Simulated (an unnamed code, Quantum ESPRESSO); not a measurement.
# SrO (Fm-3m): Raman and infrared activity

Aim: Raman and infrared lines of SrO (Fm-3m).

Main program and level: Quantum ESPRESSO 8.0 development, patched; DFT LDA, scalar-relativistic, plane waves, PseudoDojo norm-conserving pseudopotentials.

The database entry behind the starting cell differs from later determinations by our own check (about 0.5 % short), so it need not match the best structure at ambient conditions.

## Step 1: Set-up

It takes space group Fm-3m (No. 225, cubic). The conventional cell has a = 5.133 Å, b = 5.133 Å, c = 5.133 Å, α = 90.00°, β = 90.00°, γ = 90.00°. Sr has 6 O at 2.57 Å nearest. Nearest to O lie 6 Sr at 2.57 Å. Farther neighbours and most contacts between anions are not listed.

## Step 2: A probe with smearing

Before anything dear is run, a loose run with smearing shows whether this is a metal and how far the cell is from rest.

Input file probe.in:

```
 &control
    calculation='scf',
    prefix='x',
    outdir='./tmp',
    pseudo_dir='./pseudo',
    tprnfor=.true.,
    tstress=.true.,
    verbosity='high',
 /
 &system
    ibrav=0,
    nat=2,
    ntyp=2,
    ecutwfc=84.0,
    occupations='smearing',
    smearing='gaussian',
    degauss=0.01,
 /
 &electrons
    conv_thr=1.0d-07,
    mixing_beta=0.7,
    electron_maxstep=100,
 /
ATOMIC_SPECIES
 Sr     87.6200  Sr.upf
 O      15.9990  O.upf
CELL_PARAMETERS angstrom
    -2.566300000    0.000000000    2.566300000
     0.000000000    2.566300000    2.566300000
    -2.566300000    2.566300000    0.000000000
ATOMIC_POSITIONS crystal
 Sr     0.500000000   0.500000000   0.500000000
 O      0.000000000   0.000000000   0.000000000
K_POINTS automatic
 6 6 6 0 0 0
```

Run with:

```
$ OMP_NUM_THREADS=1 mpirun -n 2 pw.x -nk 2 -in probe.in > probe.out
```

Log:

```text
[banners, grids, parts of the stress and lines that vanish by symmetry left out]
Program PWSCF v.8.0dev
     Message from routine setup:
     using ibrav=0 with symmetry is DISCOURAGED, use correct ibrav instead
[...]
kinetic-energy cutoff     =      84.0000  Ry
     charge density cutoff     =     336.0000  Ry
     scf convergence threshold =      1.0E-07
[...]
Exchange-correlation= SLA-PW-NOGX-NOGC
                           (   1   4   0   0   0   0   0)
[...]
48 Sym. Ops., with inversion, found
[...]
(     0          1          0      )
                  (     0          0          1      )
[...]
(  0.0000000  1.0000000  0.0000000 )
                  (  0.0000000  0.0000000  1.0000000 )
[...]
(     1          0         -1      )
                  (     0          0         -1      )
[...]
(  0.0000000 -1.0000000  0.0000000 )
[...]
(     0          1         -1      )
                  (     0          1          0      )
[...]
( -1.0000000  0.0000000  0.0000000 )
                  (  0.0000000  1.0000000  0.0000000 )
[...]
number of k points=    16  Gaussian smearing, width (Ry)=  0.0100
[...]
End of self-consistent calculation
[...]
the Fermi energy is     8.6801 ev
!    total energy              =    -101.81951969 Ry
[...]
convergence has been achieved in   9 iterations
[...]
atom    1 type  1   force =     0.00000000    0.00000000    0.00000000
     atom    2 type  2   force =     0.00000000    0.00000000    0.00000000
[...]
Total force =     0.000000     Total SCF correction =     0.000000
[...]
total   stress  (Ry/bohr**3)                   (kbar)     P=      -40.37
[...]
XML data file, charge density, pseudopotentials, collected wavefunctions

   JOB DONE.
```

Run time: 5.3 s. Hardware: 2 MPI ranks of Intel Xeon Platinum 8375C at 2.90GHz (Ice Lake), shared host.

This step gave:

- volume per atom: 16.90 Å³
- pressure: -4.037 GPa
- gap on the k-mesh: 3.163 eV

A gap of 3.2 eV opens on this mesh, so the crystal is taken as an insulator; the start stands at -4.0 GPa.

## Step 3: Relaxation

The relaxation runs at a cutoff a fifth above that of the response, since stress converges more slowly with the basis than frequencies do. Forces and stress are brought to rest with tight thresholds.

Input file relax.in:

```
 &control
    calculation='vc-relax',
    prefix='x',
    outdir='./tmp',
    pseudo_dir='./pseudo',
    tprnfor=.true.,
    tstress=.true.,
    forc_conv_thr=2.0d-05,
    etot_conv_thr=1.0d-07,
    nstep=40,
 /
 &system
    ibrav=0,
    nat=2,
    ntyp=2,
    ecutwfc=101,
    occupations='fixed',
    nbnd=10,
 /
 &electrons
    conv_thr=1.0d-11,
    mixing_beta=0.7,
    electron_maxstep=100,
 /
 &ions
 /
 &cell
    press_conv_thr=0.2,
 /
ATOMIC_SPECIES
 Sr     87.6200  Sr.upf
 O      15.9990  O.upf
CELL_PARAMETERS angstrom
    -2.566300000    0.000000000    2.566300000
     0.000000000    2.566300000    2.566300000
    -2.566300000    2.566300000    0.000000000
ATOMIC_POSITIONS crystal
 Sr     0.500000000   0.500000000   0.500000000
 O      0.000000000   0.000000000   0.000000000
K_POINTS automatic
 6 6 6 0 0 0
```

Run with:

```
$ OMP_NUM_THREADS=1 mpirun -n 2 pw.x -nk 2 -in relax.in > relax.out
```

Log:

```text
[banners, grids, parts of the stress and lines that vanish by symmetry left out]
[banner, memory and clock lines left out]
Program PWSCF v.8.0dev

[...]
kinetic-energy cutoff     =     101.0000  Ry
     charge density cutoff     =     404.0000  Ry
     scf convergence threshold =      1.0E-11
[...]
energy convergence thresh.=      1.0E-07
     force convergence thresh. =      2.0E-05
     press convergence thresh. =      2.0E-01
     Exchange-correlation= SLA-PW-NOGX-NOGC
                           (   1   4   0   0   0   0   0)
[...]
48 Sym. Ops., with inversion, found
[...]
number of k points=    16
[...]
End of self-consistent calculation
[...]
highest occupied, lowest unoccupied level (ev):     7.6747   10.8375
!    total energy              =    -101.81954241 Ry
[...]
convergence has been achieved in  13 iterations
[...]
atom    1 type  1   force =     0.00000000    0.00000000    0.00000000
     atom    2 type  2   force =     0.00000000    0.00000000    0.00000000
     Total force =     0.000000     Total SCF correction =     0.000000
[...]
total   stress  (Ry/bohr**3)                   (kbar)     P=      -40.11
[...]
number of bfgs steps    =   0
[...]
CELL_PARAMETERS (angstrom)
[...]
ATOMIC_POSITIONS (crystal)
Sr               0.5000000000        0.5000000000        0.5000000000
O                0.0000000000        0.0000000000        0.0000000000
[...]
New effective cutoffs (rho, wfc):  406.29  102.39
[...]
End of self-consistent calculation
[...]
highest occupied, lowest unoccupied level (ev):     7.9059   11.0542
!    total energy              =    -101.82051917 Ry
[...]
convergence has been achieved in   8 iterations
[...]
atom    1 type  1   force =     0.00000000    0.00000000    0.00000000
     atom    2 type  2   force =    -0.00000000   -0.00000000   -0.00000000
     Total force =     0.000000     Total SCF correction =     0.000000
[...]
total   stress  (Ry/bohr**3)                   (kbar)     P=      -21.56
[...]
number of bfgs steps    =   1
[...]
CELL_PARAMETERS (angstrom)
[...]
ATOMIC_POSITIONS (crystal)
Sr               0.5000000000        0.5000000000        0.5000000000
O                0.0000000000       -0.0000000000        0.0000000000
[...]
New effective cutoffs (rho, wfc):  412.65  103.99
[...]
End of self-consistent calculation
[...]
highest occupied, lowest unoccupied level (ev):     8.1752   11.3047
!    total energy              =    -101.82087434 Ry
[...]
convergence has been achieved in  11 iterations
[...]
atom    1 type  1   force =     0.00000000    0.00000000    0.00000000
     atom    2 type  2   force =     0.00000000   -0.00000000    0.00000000
     Total force =     0.000000     Total SCF correction =     0.000000
[...]
total   stress  (Ry/bohr**3)                   (kbar)     P=        1.79
[...]
number of bfgs steps    =   2
[...]
CELL_PARAMETERS (angstrom)
[...]
ATOMIC_POSITIONS (crystal)
[...]
New effective cutoffs (rho, wfc):  412.17  103.87
[...]
End of self-consistent calculation
[...]
highest occupied, lowest unoccupied level (ev):     8.1545   11.2856
!    total energy              =    -101.82087660 Ry
[...]
convergence has been achieved in   6 iterations
[...]
atom    1 type  1   force =     0.00000000    0.00000000    0.00000000
     atom    2 type  2   force =    -0.00000000    0.00000000    0.00000000
     Total force =     0.000000     Total SCF correction =     0.000000
[...]
total   stress  (Ry/bohr**3)                   (kbar)     P=       -0.07
[...]
number of bfgs steps    =   3
[...]
small trust_radius: resetting bfgs history
[...]
CELL_PARAMETERS (angstrom)
[...]
ATOMIC_POSITIONS (crystal)
[...]
New effective cutoffs (rho, wfc):  412.18  103.87
[...]
End of self-consistent calculation
[...]
highest occupied, lowest unoccupied level (ev):     8.1549   11.2860
!    total energy              =    -101.82087660 Ry
[...]
convergence has been achieved in   4 iterations
[...]
atom    1 type  1   force =    -0.00000000   -0.00000000    0.00000000
     atom    2 type  2   force =     0.00000000    0.00000000   -0.00000000
     Total force =     0.000000     Total SCF correction =     0.000000
[...]
total   stress  (Ry/bohr**3)                   (kbar)     P=       -0.03
[...]
bfgs converged in   5 scf cycles and   4 bfgs steps
[...]
End of BFGS Geometry Optimization
     Final enthalpy           =    -101.8208766037 Ry
     File ./tmp/x.bfgs deleted, as requested
[...]
CELL_PARAMETERS (angstrom)
[...]
ATOMIC_POSITIONS (crystal)
Sr               0.5000000000        0.5000000000        0.5000000000
O                0.0000000000       -0.0000000000       -0.0000000000
[...]
Final scf calculation at the relaxed structure.
[...]
kinetic-energy cutoff     =     101.0000  Ry
     charge density cutoff     =     404.0000  Ry
     scf convergence threshold =      1.0E-13
[...]
press convergence thresh. =      2.0E-01
     Exchange-correlation= SLA-PW-NOGX-NOGC
                           (   1   4   0   0   0   0   0)
[...]
48 Sym. Ops., with inversion, found
[...]
number of k points=    16
[...]
End of self-consistent calculation
[...]
highest occupied, lowest unoccupied level (ev):     8.1549   11.2860
!    total energy              =    -101.82087477 Ry
[...]
convergence has been achieved in  17 iterations
[...]
atom    1 type  1   force =    -0.00000000   -0.00000000    0.00000000
     atom    2 type  2   force =    -0.00000000   -0.00000000    0.00000000
     Total force =     0.000000     Total SCF correction =     0.000000
[...]
total   stress  (Ry/bohr**3)                   (kbar)     P=       -0.02
[...]
XML data file, charge density, pseudopotentials, collected wavefunctions
```

The job ended after 29 s (2 MPI ranks; 57 s of CPU time).

Relaxation path:

```csv
step,energy less that of the first step (eV),largest force (eV/Å),pressure (GPa),volume (Å³)
1,0.0000,0.0000,-4.01,33.80
2,-0.0133,0.0000,-2.16,33.12
3,-0.0181,0.0000,0.18,32.35
4,-0.0182,0.0000,-0.01,32.41
5,-0.0182,0.0000,0.00,32.41
6,-0.0181,0.0000,0.00,32.41
```

```csv
"conventional cell, symmetrised",before,after,change
a (Å),5.133,5.061,-1.4 %
b (Å),5.133,5.061,-1.4 %
c (Å),5.133,5.061,-1.4 %
volume (Å³/atom),16.90,16.20,-4.1 %
```

The relaxed structure:

```xyz
2
Lattice="-2.5305 0.0000 2.5305 0.0000 2.5305 2.5305 -2.5305 2.5305 0.0000" Properties=species:S:1:pos:R:3 pbc="T T T"
Sr   -2.5305    2.5305    2.5305
O     0.0000    0.0000    0.0000
```

The last row of the table of steps is pw.x's closing run on a basis chosen anew for the final cell, so its energy can jump.

Read from the output:

```
volume per atom   : 16.20 Å³
pressure          : -0.002 GPa
gap on the k-mesh : 3.131 eV
```

The volume changes by -4.1 % from the cell with which this run began.

## Step 4: Ground state

Perturbation theory inherits every error of the wavefunctions, so the threshold is set near the limit of the arithmetic. With a gap, occupations are fixed, which also allows the response to an electric field.

Input file scf.in:

```
 &control
    calculation='scf',
    prefix='x',
    outdir='./tmp',
    pseudo_dir='./pseudo',
    tprnfor=.true.,
    tstress=.true.,
 /
 &system
    ibrav=0,
    nat=2,
    ntyp=2,
    ecutwfc=84.0,
    occupations='fixed',
    nbnd=10,
 /
 &electrons
    conv_thr=1.0d-12,
    mixing_beta=0.7,
    electron_maxstep=100,
 /
ATOMIC_SPECIES
 Sr     87.6200  Sr.upf
 O      15.9990  O.upf
CELL_PARAMETERS angstrom
    -2.530523794    0.000000000    2.530523794
     0.000000000    2.530523794    2.530523794
    -2.530523794    2.530523794    0.000000000
ATOMIC_POSITIONS crystal
 Sr     0.500000000   0.500000000   0.500000000
 O      0.000000000   0.000000000   0.000000000
K_POINTS automatic
 8 8 8 0 0 0
```

Run with:

```
$ OMP_NUM_THREADS=1 mpirun -n 2 pw.x -nk 2 -in scf.in > scf.out
```

Log:

```text
[banners, grids, parts of the stress and lines that vanish by symmetry left out]
[banner, memory and clock lines left out]
Program PWSCF v.8.0dev

[...]
kinetic-energy cutoff     =      84.0000  Ry
     charge density cutoff     =     336.0000  Ry
     scf convergence threshold =      1.0E-12
[...]
Exchange-correlation= SLA-PW-NOGX-NOGC
                           (   1   4   0   0   0   0   0)
[...]
48 Sym. Ops., with inversion, found
[...]
number of k points=    29
[...]
End of self-consistent calculation
[...]
highest occupied, lowest unoccupied level (ev):     8.1546   11.2860
!    total energy              =    -101.82086262 Ry
[...]
convergence has been achieved in  15 iterations
[...]
atom    1 type  1   force =     0.00000000    0.00000000    0.00000000
     atom    2 type  2   force =     0.00000000    0.00000000    0.00000000
     Total force =     0.000000     Total SCF correction =     0.000000
[...]
total   stress  (Ry/bohr**3)                   (kbar)     P=       -0.29
[...]
XML data file, charge density, pseudopotentials, collected wavefunctions
```

It took 8.6 s on 2 MPI ranks; 17 s of CPU time.

Numbers from this step:

* pressure: -0.02900 GPa

The cell stands at -0.029 GPa, close enough for phonons.

(Continued in part 2 of 3.)

[Host names and launcher messages were left out of these logs when they were recorded.]

[Logs are printed without paths, hosts, clocks, repeated set-up lines and the standing remarks that a program may print on its own settings, such as how far it seeks lower states.]

[Hosts, paths, dates, database ids (printed as entryN), source tags and the programs' standing remarks are cut or masked in the printed files.]
